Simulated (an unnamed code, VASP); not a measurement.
# Pb4O: VASP beside the unnamed code

```
CELL_PARAMETERS angstrom
5.41703 0.00000 0.00000
0.00000 5.41703 0.00000
0.00000 0.00000 5.41703
ATOMIC_POSITIONS crystal
Pb 0.00000 0.50000 0.50000
Pb 0.50000 0.00000 0.50000
Pb 0.50000 0.50000 0.00000
Pb 0.50000 0.50000 0.50000
O 0.00000 0.00000 0.00000
```

Alike in both runs: task relaxation of cell and atoms; functional PBE; k mesh 4 × 4 × 4; occupations gaussian, width 0.1 eV; no spin polarisation.

```csv
,VASP,unnamed code
version,VASP 6.6.1,unnamed code
potentials or method,"VASP PAW PBE potentials, release 64 (Pb_d, O)","scalar-relativistic, plane waves, PAW"
plane-wave cutoff (eV),600,420
valence electrons in the cell,62,62
```

The unnamed code gave:

```
gap on the k mesh at the Fermi level, each at its own relaxed structure (eV) : none
relaxed volume (Å³/atom)                                                     : 42.10
relaxed cell length with the largest relative difference (Å)                 : 5.949
energy change over the relaxation (meV/atom)                                 : -321
```

Task: Which values does VASP return?

Result: gap on the k mesh at the Fermi level, each at its own relaxed structure (eV): none; relaxed volume (Å³/atom): 41.87; relaxed cell length with the largest relative difference (Å): 5.938; energy change over the relaxation (meV/atom): -317.

A gap of «none» marks a metal or a gap that the smearing closes.

Caveats: the volume moved by over 15 %. The runs have no spin-orbit coupling, so splittings on Pb are missing.

Cost of the runs:

|  | VASP | unnamed code |
| --- | --- | --- |
| wall time | not given | 19 s |
| run on | 1 core | 1 thread |
| processor | Intel Xeon Platinum 8488C (Sapphire Rapids) | Intel Xeon 6975P-C (Granite Rapids) |
| launch command | `mpirun -np 1 vasp_std > vasp.out` | `dft run input.yaml --threads 1 --pin off --max-ram 2048MiB --backend cpu --events-out ev --progress --plain --runs-dir out` |

Each run was timed once on a host shared with other jobs, which can slow it. The unnamed code's time covers its whole relaxation, of 7 steps. The unnamed code was a development build. These times show the scale of the cost.
